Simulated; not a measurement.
# Thickness series of a W/AlN/W junction, part 2 of 7

How fast does the current through W/AlN/W fall with each added layer? Both electrodes are W bcc(001); the barrier is AlN zinc blende(001) (N and N faces). In the first transport cell, after relaxation, the nearest pair of electrode and barrier is W–N at 2.52 Å, at a slant, at the lower face and W–N at 2.52 Å, at a slant, at the upper one. All share a net of side 3.17 Å, which strains the lower electrode by +0.0 % and the barrier by +1.9 %, against typed lattice constants near PBE's. The first steps treat the bulk electrodes alone.

PBE DFT, plane waves, PAW files (the session's first sound run).

So far: Starting point; Layer spacing of the electrode.

### 3. Relaxing the interfaces

System of this step: W/AlN/W. The cell holds 17 atoms: 8 W, 5 N and 4 Al. Its edges and angles: a = 3.170 Å, b = 3.170 Å, c = 36.394 Å, α = 90.0°, β = 90.0°, γ = 90.0°. Vacuum lies along c.

Tunnelling depends exponentially on distance, so the interfaces are relaxed first. A short slab in vacuum serves: only the barrier and the layers next to it are taken over, and later cells can add or drop layers in the barrier's middle. The dipole correction removes the field that unlike faces would set up across the vacuum.

The input, input.yaml:

```yaml
crystal:
  lattice:
    - [3.17, 0.0, 0.0]
    - [0.0, 3.17, 0.0]
    - [0.0, 0.0, 36.3937202102]
  atoms:
    - { symbol: W, position: [0.5, 0.5, 0.2198181432] }
    - { symbol: W, position: [0.0, 0.0, 0.2633696128] }
    - { symbol: W, position: [0.5, 0.5, 0.3069210824] }
    - { symbol: W, position: [0.0, 0.0, 0.350472552] }
    - { symbol: "N", position: [0.5, 0.5, 0.3806975467] }
    - { symbol: Al, position: [0.5, 0.0, 0.41052316] }
    - { symbol: "N", position: [0.0, 0.0, 0.4403487734] }
    - { symbol: Al, position: [0.0, 0.5, 0.4701743867] }
    - { symbol: "N", position: [0.5, 0.5, 0.5] }
    - { symbol: Al, position: [0.5, 0.0, 0.5298256133] }
    - { symbol: "N", position: [0.0, 0.0, 0.5596512266] }
    - { symbol: Al, position: [0.0, 0.5, 0.58947684] }
    - { symbol: "N", position: [0.5, 0.5, 0.6193024533] }
    - { symbol: W, position: [0.0, 0.0, 0.649527448] }
    - { symbol: W, position: [0.5, 0.5, 0.6930789176] }
    - { symbol: W, position: [0.0, 0.0, 0.7366303872] }
    - { symbol: W, position: [0.5, 0.5, 0.7801818568] }
kpoints:
  mp_grid: { grid: [8, 8, 1] }
scf:
  occupations: { method: fermi_dirac, width: 0.1 }
  max_iter: 150
hamiltonian:
  xc: pbe
efield:
  axis: 3
  dipole_correction: true
relax:
  f_tol: 0.04
  max_steps: 60
output:
  forces: true
```

Launch:

```console
$ dft run input.yaml --threads 4 --pin off --max-ram 12288MiB --backend cpu --events-out ev --progress --plain --runs-dir out
```

Numbers of over 12 decimals in the logs are rounded to 6 here.

The log of the run:

```text
[...]
Crystal: 17 atoms, lattice volume = 365.717 Å³
Basis set: ecut = 420 eV, 7209 PW (Γ), exchange–correlation on 48×48×500 points (8 copies of the dense FFT grid, shifted against one another)
Bands: 92, of which v1, the nominal top of the filled ones, is band 75 counted from 1 (74 counted from 0)
Symmetry: 4 space group operations
k-points: 25 of 64
[...]
SCF iter   1: F=—  HF=-87148.343385 eV  |F-HF|=—  |Δ(HF+E_count)|=         —  Δρ=7.57e-3  dr2=3.81e-1  ethr=1.77e-3  p=0.000 e·Å  D=1.98e-13 V/Å  ΔV_dip=-0.00 eV  dr2_dipole=8.89e-9  V_vac-E_F(+/−)=4.23/4.23 eV  ⟨swp⟩=8.6  Hψ=11225  notcnv=0
efield: sawtooth ramp at fractional position 0.9500 (placed from the atoms, in the widest stretch of the axis that holds none; the zero of the levels goes with the place), width 0.1000; the density the first Hamiltonian is built on has a dipole p = 0.000 e·Å; the dipole correction subtracts the counter field D = 1.98e-13 V/Å, which shifts the + side's vacuum level by -0.00 eV against the − side's; the planar-averaged density in the ramp window peaks in size at 1.1e-4 e/Å³
[...]
SCF iter   2: F=—  HF=-87148.304974 eV  |F-HF|=—  |Δ(HF+E_count)|=   3.84e-2  Δρ=3.56e-3  dr2=9.95e-2  ethr=2.56e-4  p=0.000 e·Å  D=5.54e-6 V/Å  ΔV_dip=-0.00 eV  dr2_dipole=5.22e-8  V_vac-E_F(+/−)=4.18/4.18 eV  ⟨swp⟩=2.1  Hψ=4064  notcnv=0  defer=2
[...]
SCF iter   6: F=-87148.290386 eV  HF=-87148.290391 eV  |F-HF|=4.61e-6  |Δ(HF+E_count)|=   4.02e-5  Δρ=5.51e-5  dr2=1.83e-5  ethr=2.68e-8  p=0.000 e·Å  D=1.35e-7 V/Å  ΔV_dip=-0.00 eV  dr2_dipole=1.31e-10  V_vac-E_F(+/−)=4.17/4.17 eV  ⟨swp⟩=4.0  Hψ=9537  notcnv=0
WARN: efield: at this solve's end the planar-averaged density reaches 1.16e-5 e/Å³ inside the ramp window [0.9225, 0.0775] (bound 1e-5 e/Å³); the window's nearer edge stands 5.18 Å from this solve's nearest atom along the axis. Its work functions, free energy, forces, stress, dipole, levels and responses can be off, and this figure does not tell by how much. A short vacuum, a low `basis.ecutwfc` or `basis.ecutrho_ratio` and negative occupations (`scf.occupations.method`) can put density there. See the manual's quickstart, § The vacuum guard
SCF 1 converged in 6 iterations: F = -87148.290386 eV  dr2 = 1.83e-5
[...]
relax step   1: F+E_penalty+E_count = -87148.29038629 eV  Δ(F+E_penalty+E_count) = +0.000e0 eV  max|allowed force component| = 1.766e0 eV/Å  Δτ_max = 0.0000 Å  (6 SCF iters, dr2 threshold 4.00e-5 eV, accepted)
[...]
SCF iter   1: F=—  HF=-87148.987583 eV  |F-HF|=—  |Δ(HF+E_count)|=         —  Δρ=1.51e-2  dr2=5.08e0  ethr=3.10e-3  p=0.000 e·Å  D=1.35e-7 V/Å  ΔV_dip=-0.00 eV  dr2_dipole=7.61e-11  V_vac-E_F(+/−)=4.28/4.28 eV  ⟨swp⟩=5.8  Hψ=6232  notcnv=0
efield: sawtooth ramp at fractional position 0.9500 (handed on by an earlier solve), width 0.1000; the density the first Hamiltonian is built on has a dipole p = 0.000 e·Å; the dipole correction subtracts the counter field D = 1.35e-7 V/Å, which shifts the + side's vacuum level by -0.00 eV against the − side's; the planar-averaged density in the ramp window peaks in size at 1.1e-5 e/Å³
[...]
SCF iter   2: F=—  HF=-87148.834136 eV  |F-HF|=—  |Δ(HF+E_count)|=   1.53e-1  Δρ=6.32e-3  dr2=7.16e-1  ethr=3.10e-3  p=0.000 e·Å  D=1.11e-6 V/Å  ΔV_dip=-0.00 eV  dr2_dipole=4.53e-9  V_vac-E_F(+/−)=3.94/3.94 eV  ⟨swp⟩=2.1  Hψ=3135  notcnv=0  defer=2
[...]
SCF iter   7: F=-87148.770864 eV  HF=-87148.770864 eV  |F-HF|=7.92e-8  |Δ(HF+E_count)|=   2.15e-6  Δρ=2.73e-5  dr2=4.04e-6  ethr=4.25e-8  p=-0.000 e·Å  D=-1.82e-7 V/Å  ΔV_dip=0.00 eV  dr2_dipole=3.56e-12  V_vac-E_F(+/−)=4.09/4.09 eV  ⟨swp⟩=4.0  Hψ=6192  notcnv=0
SCF 2 converged in 7 iterations: F = -87148.770864 eV  dr2 = 4.04e-6
relax step   2: F+E_penalty+E_count = -87148.77086397 eV  Δ(F+E_penalty+E_count) = -4.805e-1 eV  max|allowed force component| = 1.400e0 eV/Å  Δτ_max = 0.1968 Å  (7 SCF iters, dr2 threshold 1.00e-4 eV, accepted)
[...]
SCF iter   5: F=-87148.930143 eV  HF=-87148.930158 eV  |F-HF|=1.50e-5  |Δ(HF+E_count)|=   2.18e-5  Δρ=8.59e-5  dr2=3.91e-5  ethr=6.71e-8  p=0.000 e·Å  D=8.34e-8 V/Å  ΔV_dip=-0.00 eV  dr2_dipole=7.09e-13  V_vac-E_F(+/−)=4.09/4.09 eV  ⟨swp⟩=3.6  Hψ=10438  notcnv=0
SCF 3 converged in 5 iterations: F = -87148.930143 eV  dr2 = 3.91e-5
[...]
relax step   3: F+E_penalty+E_count = -87148.93014316 eV  Δ(F+E_penalty+E_count) = -1.593e-1 eV  max|allowed force component| = 3.197e-1 eV/Å  Δτ_max = 0.0983 Å  (5 SCF iters, dr2 threshold 1.00e-4 eV, accepted)
[...]
relax step   4: F+E_penalty+E_count = -87148.93700396 eV  Δ(F+E_penalty+E_count) = -6.861e-3 eV  max|allowed force component| = 1.383e-1 eV/Å  Δτ_max = 0.0267 Å  (7 SCF iters, dr2 threshold 6.39e-6 eV, accepted)
[...]
relax step   5: F+E_penalty+E_count = -87148.94462605 eV  Δ(F+E_penalty+E_count) = -7.622e-3 eV  max|allowed force component| = 4.307e-2 eV/Å  Δτ_max = 0.0192 Å  (8 SCF iters, accepted)
SCF iter   1: F=—  HF=-87148.944937 eV  |F-HF|=—  |Δ(HF+E_count)|=         —  Δρ=5.73e-4  dr2=2.48e-3  ethr=5.11e-5  p=-0.000 e·Å  D=-1.45e-8 V/Å  ΔV_dip=0.00 eV  dr2_dipole=4.46e-12  V_vac-E_F(+/−)=4.07/4.07 eV  ⟨swp⟩=2.0  Hψ=3278  notcnv=0
[...]
SCF iter   7: F=-87148.945094 eV  HF=-87148.945094 eV  |F-HF|=1.92e-8  |Δ(HF+E_count)|=   3.15e-8  Δρ=2.02e-6  dr2=4.32e-8  ethr=6.71e-11  p=-0.000 e·Å  D=-3.38e-9 V/Å  ΔV_dip=0.00 eV  dr2_dipole=6.31e-13  V_vac-E_F(+/−)=4.08/4.08 eV  ⟨swp⟩=5.4  Hψ=8346  notcnv=0
SCF 6 converged in 7 iterations: F = -87148.945094 eV  dr2 = 4.32e-8
relax step   6: F+E_penalty+E_count = -87148.94509370 eV  Δ(F+E_penalty+E_count) = -4.677e-4 eV  max|allowed force component| = 9.067e-3 eV/Å  Δτ_max = 0.0072 Å  (7 SCF iters, accepted)
SCF converged after 7 iterations
Free energy (F): -87148.945094 eV
[...]
Internal energy: -87148.630956 eV  (E = F + TS)
E sigma→0 (E₀):  -87148.788025 eV
Entropy (-TS):   -0.314137 eV (-18.479 meV/atom)
Fermi energy:    8.722055 eV
Dipole field:    D = -0.000001 V/Å  (p = -0.000002 e·Å, saw-weighted, corrected)
Work function:   Φ+ = 4.0773 eV   Φ− = 4.0773 eV
Levels:          The Fermi level and band energies are counted from a zero that moves with the ramp; work functions are not
[...]
--- Forces (eV/Å), atoms counted from 1 ---
  atom   1  W     -0.00000000     0.00000000    -0.00048374
  atom   2  W      0.00000000     0.00000000     0.00090203
  atom   3  W     -0.00000000     0.00000000    -0.00803990
  atom   4  W      0.00000000     0.00000000     0.00906736
  atom   5  N     -0.00000000     0.00000000    -0.00243930
  atom   6  Al     0.00000000     0.00000000     0.00514685
  atom   7  N     -0.00000000     0.00000000    -0.00292680
  atom   8  Al    -0.00000000     0.00000000    -0.00548282
  atom   9  N      0.00000000     0.00000000     0.00000105
  atom  10  Al     0.00000000     0.00000000     0.00548334
  atom  11  N      0.00000000     0.00000000     0.00292579
  atom  12  Al    -0.00000000     0.00000000    -0.00514695
  atom  13  N      0.00000000     0.00000000     0.00243874
  atom  14  W     -0.00000000     0.00000000    -0.00906669
  atom  15  W      0.00000000     0.00000000     0.00803893
  atom  16  W     -0.00000000     0.00000000    -0.00090177
  atom  17  W      0.00000000     0.00000000     0.00048409
  max |Σ_I F_I| component: 2.10e-7 eV/Å
--- Relaxed structure (6 steps of the walk, 6 accepted, 0 SCFs on fresh bases) ---
  F+E_penalty+E_count = -87148.94509370 eV   max|allowed force component| = 9.067e-3 eV/Å
  atoms:
    - { symbol: W, position: [0.500000, 0.500000, 0.222411] }
    - { symbol: W, position: [-5.520604662558462e-18, 0.0, 0.260482] }
    - { symbol: W, position: [0.500000, 0.500000, 0.305583] }
    - { symbol: W, position: [-7.961884625460526e-18, 0.0, 0.346308] }
    - { symbol: N, position: [0.500000, 0.500000, 0.378003] }
    - { symbol: Al, position: [0.500000, 0.0, 0.410710] }
    - { symbol: N, position: [8.23031137759764e-19, 0.0, 0.440779] }
    - { symbol: Al, position: [5.396456745473924e-19, 0.500000, 0.470457] }
    - { symbol: N, position: [0.500000, 0.500000, 0.500000] }
    - { symbol: Al, position: [0.500000, 0.0, 0.529543] }
    - { symbol: N, position: [-8.23029141542763e-19, 0.0, 0.559221] }
    - { symbol: Al, position: [-3.5698063832697827e-19, 0.500000, 0.589290] }
    - { symbol: N, position: [0.500000, 0.500000, 0.621997] }
    - { symbol: W, position: [7.961883281773106e-18, 0.0, 0.653692] }
    - { symbol: W, position: [0.500000, 0.500000, 0.694417] }
    - { symbol: W, position: [5.520605562572183e-18, 0.0, 0.739518] }
    - { symbol: W, position: [0.500000, 0.500000, 0.777589] }
```

The job ended after 47 s (4 threads of Intel Xeon Platinum 8559C (Emerald Rapids), shared host; peak memory 1.4 GiB; 3.1 min of CPU time).

This run has no spin polarisation although its electron count is odd.

The steps of the relaxation:

| step | energy less that of the first step (eV) | largest force component (eV/Å) |
| --- | --- | --- |
| 1 | 0.0000 | 1.7656 |
| 2 | -0.4805 | 1.3996 |
| 3 | -0.6398 | 0.3197 |
| 4 | -0.6466 | 0.1383 |
| 5 | -0.6542 | 0.0431 |
| 6 | -0.6547 | 0.0091 |

The run keeps the 4 symmetry operations that it works with, so distortions that break them were not tested.

The atoms that moved most (Å):

```
atom     dx     dy      dz  length
  W4  0.000  0.000  -0.152   0.152
 W14  0.000  0.000   0.152   0.152
 W16  0.000  0.000   0.105   0.105
  W2  0.000  0.000  -0.105   0.105
  N5  0.000  0.000  -0.098   0.098
 N13  0.000  0.000   0.098   0.098
  W1  0.000  0.000   0.094   0.094
 W17  0.000  0.000  -0.094   0.094
```

Numbers from this step:

```
free energy  : -87148.9451 eV
Fermi energy : 8.722 eV
```

The largest force component on a free atom ends at 0.0091 eV/Å. At one or more of this run's solves the program warned of density in the dipole ramp over its bound, where dipole, forces and levels can be off.

(Continued in part 3 of 7.)

[Logs are printed without paths, hosts, clocks, repeated set-up lines and the standing remarks that a program may print on its own settings, such as how far it seeks lower states.]

[Hosts, paths, dates, database ids (printed as entryN), source tags and the programs' standing remarks are cut or masked in the printed files.]
